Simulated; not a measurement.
input.yaml

```yaml
crystal:
  lattice:
    - [14.0, 0.0, 0.0]
    - [0.0, 14.4, 0.0]
    - [0.0, 0.0, 14.8]
  atoms:
    - { symbol: Nb, position: [0.5, 0.5, 0.5], spin: 7.0 }
  symmetry: { detect: false, time_reversal: true }
hamiltonian:
  xc: r2scan
  pseudopotentials:
    kind: paw
    paw:
      Nb: "pseudopotentials/Nb.paw"
basis:
  ecutwfc: 500
  fft_grid_basis: typed
kpoints:
  mp_grid: { grid: [1, 1, 1], shift: [0, 0, 0] }
magnetization:
  spin_polarized: true
scf:
  occupations: { method: fermi_dirac, width: 0.01 }
```

and its output:

```
Warning: where an SCF of this run starts from atoms to list the orders of its open shells, Nb (site 0, from 0) starts with 4.00 μB on its 4d shell and 1.00 μB on its 5s shell, in the place of the 7.00 μB that the deck gives it: its open shells can hold no more by Hund's first rule. To start from spheres of the given moment, type scf.initial_density.shell_occupations: []
Engine: dft, aarch64-unknown-linux-gnu
Pseudopotentials: kind: paw
Pseudopotential: Nb, paw, valence charge 13, recommended cutoff 500 eV (meta_gga) 
Functional definition: r2SCAN
  parameter k0 = 0.174
  parameter k1 = 0.065
  parameter a1 = 4.9479
  exchange = r2scan_x(k0 = k0, k1 = k1, a1 = a1)
  correlation = r2scan_c
Crystal: 1 atoms, lattice volume = 2983.680 Å³
Basis set: ecut = 500 eV, 75747 PW (Γ), exchange–correlation on 432×432×432 points (64 copies of the dense FFT grid, shifted against one another)
Bands: 14, of which v1, the nominal top of the filled ones, is band 7 counted from 1 (6 counted from 0)
Symmetry: 1 space group operations
k-points: 1
Non-local potential: Nb, projectors of the file, l = 0: 3, l = 1: 2, l = 2: 2, l = 3: 1
PAW form: soft (Blöchl's): semilocal exchange-correlation on the pseudo side does not see the compensation charge
PAW frozen core: Nb, regenerated for the run's functional (the file was generated under x = pbe(κ = 0.804, μ = 0.2195149727645171), c = pbe(β = 0.06672455060314922))
PAW one-centre angular grid: Nb, 590 points (default); XC on 160 Gauss nodes
Initial density: superposition of atomic densities (neutral atoms: chi_scale 0, normalization atom)
Starting moments: Σ|m| = 7 μB on 1 of 1 site
Initial wavefunctions: pseudopotential atomic-orbital guess
Functional: x = r2scan, c = r2scan; τ floored in thin density (d = 2e-4 eV/Å³)
iter 1 solved again at ethr=4.39e-4 eV; its pass at ethr=3.10e-3 eV (dr2=5.71e-2 eV) is discarded
SCF iter   1: F=—  HF=-4556.844711 eV  |F-HF|=—  |Δ(HF+E_count)|=         —  Δρ=6.66e-4 (↑6.66e-4 ↓3.69e-4)  dr2=3.31e-2  dr2_τ=1.97e-3  dr2_m=5.10e-3  M=5.000 μB ∫|m|=5.001 μB  β_m=1.00  ethr=4.39e-4  ⟨swp⟩=2.0  Hψ=244  notcnv=0
Mixer restart at iter 1: flushing history
eigensolver tolerance schedule: the retry pair's looser diagonalisation over-reported the residual by 0.72 of it (diagonalisation noise at 0.14 of the residual, at the tolerance the schedule requests for it); recorded, not acted on — ethr = c·dr2/N_el stays at c = 1.0e-1
spin=Collinear: Resta preconditioning applied to the charge; magnetization (m = ρ↑ − ρ↓) channel mixes plain (no charge-response kernel on spin).
SCF iter   2: F=—  HF=-4557.303596 eV  |F-HF|=—  |Δ(HF+E_count)|=         —  Δρ=4.77e-3 (↑4.77e-3 ↓2.41e-4)  dr2=3.79e-1  dr2_τ=1.32e-2  dr2_m=1.55e-1  M=5.000 μB ∫|m|=5.001 μB  β_m=1.00  ethr=2.55e-4  ⟨swp⟩=5.0  Hψ=87  notcnv=0
SCF iter   3: F=—  HF=-4557.199193 eV  |F-HF|=—  |Δ(HF+E_count)|=   1.04e-1  Δρ=8.01e-4 (↑8.01e-4 ↓5.22e-4)  dr2=3.57e-2  dr2_τ=1.43e-3  dr2_m=3.80e-3  M=5.000 μB ∫|m|=5.003 μB  β_m=1.00  ethr=3.85e-4  ⟨swp⟩=4.5  Hψ=99  notcnv=0  defer=4
SCF iter   4: F=—  HF=-4557.192877 eV  |F-HF|=—  |Δ(HF+E_count)|=   6.32e-3  Δρ=3.54e-4 (↑2.82e-4 ↓3.54e-4)  dr2=8.14e-3  dr2_τ=2.63e-4  dr2_m=1.77e-4  M=5.000 μB ∫|m|=5.004 μB  β_m=1.00  ethr=2.75e-4  ⟨swp⟩=4.0  Hψ=77  notcnv=0  defer=3  κ⁻¹=1.0e0(r=1)
SCF iter   5: F=—  HF=-4557.194199 eV  |F-HF|=—  |Δ(HF+E_count)|=   1.32e-3  Δρ=1.52e-4 (↑1.52e-4 ↓1.49e-4)  dr2=9.64e-4  dr2_τ=4.53e-5  dr2_m=7.96e-5  M=5.000 μB ∫|m|=5.004 μB  β_m=1.00  ethr=6.26e-5  ⟨swp⟩=6.0  Hψ=79  notcnv=0  defer=3  κ⁻¹=1.0e-1(r=2)
SCF iter   6: F=—  HF=-4557.195746 eV  |F-HF|=—  |Δ(HF+E_count)|=   1.55e-3  Δρ=9.02e-5 (↑9.02e-5 ↓8.23e-5)  dr2=3.93e-4  dr2_τ=8.10e-6  dr2_m=2.34e-6  M=5.000 μB ∫|m|=5.004 μB  β_m=1.00  ethr=7.41e-6  ⟨swp⟩=6.0  Hψ=91  notcnv=0  defer=4  κ⁻¹=6.9e-3(r=3)
SCF iter   7: F=—  HF=-4557.196945 eV  |F-HF|=—  |Δ(HF+E_count)|=   1.20e-3  Δρ=2.67e-5 (↑2.60e-5 ↓2.67e-5)  dr2=7.52e-5  dr2_τ=1.62e-6  dr2_m=1.81e-6  M=5.000 μB ∫|m|=5.004 μB  β_m=1.00  ethr=3.02e-6  ⟨swp⟩=5.5  Hψ=74  notcnv=0  defer=4  κ⁻¹=8.5e-4(r=4)
SCF iter   8: F=—  HF=-4557.197505 eV  |F-HF|=—  |Δ(HF+E_count)|=   5.60e-4  Δρ=1.00e-5 (↑8.31e-6 ↓1.00e-5)  dr2=1.39e-5  dr2_τ=2.97e-7  dr2_m=5.01e-7  M=5.000 μB ∫|m|=5.004 μB  β_m=1.00  ethr=5.78e-7  ⟨swp⟩=5.0  Hψ=70  notcnv=0  defer=4  κ⁻¹=2.8e-4(r=5)
SCF iter   9: F=—  HF=-4557.197767 eV  |F-HF|=—  |Δ(HF+E_count)|=   2.61e-4  Δρ=2.32e-6 (↑2.07e-6 ↓2.32e-6)  dr2=2.29e-7  dr2_τ=8.63e-9  dr2_m=6.14e-8  M=5.000 μB ∫|m|=5.004 μB  β_m=1.00  ethr=1.07e-7  ⟨swp⟩=4.5  Hψ=91  notcnv=0  defer=2  κ⁻¹=6.8e-5(r=6)
SCF iter  10: F=—  HF=-4557.197768 eV  |F-HF|=—  |Δ(HF+E_count)|=   1.66e-6  Δρ=1.15e-6 (↑1.15e-6 ↓8.50e-7)  dr2=4.73e-8  dr2_τ=1.92e-9  dr2_m=4.47e-9  M=5.000 μB ∫|m|=5.004 μB  β_m=1.00  ethr=1.76e-9  ⟨swp⟩=4.0  Hψ=72  notcnv=0  defer=2  κ⁻¹=1.5e-6(r=7)
iter 11 met the thresholds in force, and the SCF goes on: an eigenvalue changes by 127.25 meV, over its tolerance of 10.00 meV (output.eigenvalues, Limitations)
SCF iter  11: F=-4557.197769 eV  HF=-4557.197767 eV  |F-HF|=1.83e-6  |Δ(HF+E_count)|=   1.14e-6  Δρ=9.32e-7 (↑9.32e-7 ↓5.70e-7)  dr2=3.08e-8  dr2_τ=8.83e-10  dr2_m=2.29e-9  M=5.000 μB ∫|m|=5.004 μB  β_m=1.00  ethr=3.63e-10  ⟨swp⟩=1.0  Hψ=81  notcnv=0  κ⁻¹=2.6e-7(r=8)
iter 12 met the thresholds in force, and the SCF goes on: an eigenvalue changes by 95.17 meV, over its tolerance of 10.00 meV (output.eigenvalues, Limitations)
SCF iter  12: F=-4557.197769 eV  HF=-4557.197768 eV  |F-HF|=1.04e-6  |Δ(HF+E_count)|=   8.15e-7  Δρ=5.54e-7 (↑5.54e-7 ↓2.88e-7)  dr2=1.23e-8  dr2_τ=1.41e-10  dr2_m=7.01e-10  M=5.000 μB ∫|m|=5.004 μB  β_m=1.00  ethr=2.37e-10  ⟨swp⟩=1.0  Hψ=103  notcnv=0
Mixer restart at iter 12: flushing history
SCF iter  13: F=-4557.197769 eV  HF=-4557.197769 eV  |F-HF|=8.73e-11  |Δ(HF+E_count)|=   1.05e-6  Δρ=1.72e-7 (↑1.72e-7 ↓5.40e-8)  dr2=7.64e-10  dr2_τ=3.14e-11  dr2_m=1.72e-10  M=5.000 μB ∫|m|=5.004 μB  ethr=9.46e-11  ⟨swp⟩=1.0  Hψ=102  notcnv=0
SCF 1 converged in 13 iterations: F = -4557.197769 eV  dr2 = 7.64e-10
this state was not tested for a lower state beside it, because the mixer in use, unlike msr1, does not test its closes by its own steps (another_mixer; see scf.mixing.algorithm and scf.lower_state_search)
SCF converged after 13 iterations
an eigenvalue changed by more than its tolerance at an iteration that met the thresholds in force, so the SCF went on 2 times, its first undamped step at iteration 12: the last check found none over its tolerance
Magnetization: 5.0000 μB (9.0000 up, 4.0000 down)
Absolute magnetization: 5.0043 μB (∫|ρ↑−ρ↓|, with the PAW one-centre terms)
Spin contamination: 0.0025 ħ² per cell (⟨S²⟩ above its minimum at these occupations)
Per-site moments (μB) at R_I (Å): [(4.9998686142417, 5.775)]
Free energy (F): -4557.197769 eV
Harris-Foulkes:  -4557.197769 eV  (|F-HF|=8.73e-11)
Internal energy: -4557.197769 eV  (E = F + TS)
E sigma→0 (E₀):  -4557.197769 eV
Fermi energy:    -3.163482 eV
--- Per-component energies (eV) ---
  E_band       = -345.257578
  E_kinetic    = 392.467224
  E_local      = -2620.737609  (includes V_loc(G=0)·N_el)
  E_nonlocal   = 127.762277
  E_hartree    = 1041.581826
  E_xc         = -165.375315
  E_vxc        = -233.396252  (∫ρ·V_xc dr)
  E_paw        = -3093.084427  (= ΣΔE_a)
  E_vpaw       = -111.917930  (= ΣTr[D̂ρ^β])
  E_aug_tail   = 0.000005  (compensation charges beyond the density's cutoff)
  E_vtau       = 17.400561  (kinetic-family band-sum trace: ∫τ·v_τ [+ j·A + Jᵃ·Aᵃ] dr)
  E_ewald      = -239.619320
  E_core_change = -0.192431  (= ΣΔE_core)
  E_smearing   = -0.000000  (= −TS)
  E_closure    = -0.000000  (closes the sum)
  Σ components = -4557.197769   (vs F -4557.197769, Δ=0.00e0)
--- Band table (eV) ---
  k-point 0 ↑: bands = ["-60.2634", "-35.9620", "-35.8640", "-35.8638", "-4.5226", "-4.1125", "-4.1117", "-3.4750", "-3.4750", "-2.8589", "-1.0558", "-1.0395", "-1.0389", "0.0875"]
  k-point 0 ↓: bands = ["-58.0104", "-33.8747", "-32.8619", "-32.8606", "-0.8850", "-0.4241", "0.2887", "0.3300", "0.3395", "0.5835", "0.5835", "0.6033", "0.6690", "0.6850"]
```

The run behind this took 5.3 min (wall time) on 2 threads (processor not recorded). The program was a development build.
